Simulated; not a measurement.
SrAlGeH: reading a single point

```xyz
4
Lattice="2.1508 3.7253 0.0000 -2.1508 3.7253 0.0000 0.0000 0.0000 5.1642" Properties=species:S:1:pos:R:3 pbc="T T T"
Sr    0.0000    0.0000    0.0000
Al    0.0000    4.9671    2.7861
Ge    0.0000    2.4836    2.3502
H     0.0000    4.9671    4.4944
```

Method: PBEsol, spin-orbit coupling; PAW, plane waves to 420 eV, 7×7×5 Γ-centred mesh, fermi-dirac occupations (width 0.1 eV), atoms fixed.

The state carries no moments; the state need not be the lowest.

(1) Is the cell too large or too small?

(2) What is the formation energy?

(3) How is the charge shared?

(4) Metal or insulator? Give the gap.

(5) Which atom feels the largest force, and which way?

Origin: a known structure type with other elements, at an estimated volume, so it need not be a known compound.

## Answers

(1) The pressure is -3.4 GPa (compression positive), so with the atoms held at these fractions the cell would first shrink.

(2) -0.52 eV an atom against the elements' usual phases (free molecules for gases, crystals otherwise, with no correction for O₂ or N₂), so it is bound against them; other compounds may still compete. Relaxing would lower it.

(3) Bader charges in e: Sr +1.37, Al +1.63, Ge -2.16, H -0.84. In the mean Al gives up most and Ge takes most.

(4) The gap is 0.68 eV, indirect (the least direct gap found is 1.25 eV).

(5) The largest is on H4: 0.46 eV/Å, components (0.00, 0.00, 0.46). It makes 180° with the line to a nearest neighbour, Al2 at 1.71 Å, pointing away from it.

Cost: the run behind this (4 atoms in its input) took 44 s of wall time on 2 threads (processor not recorded). The program was a development build.
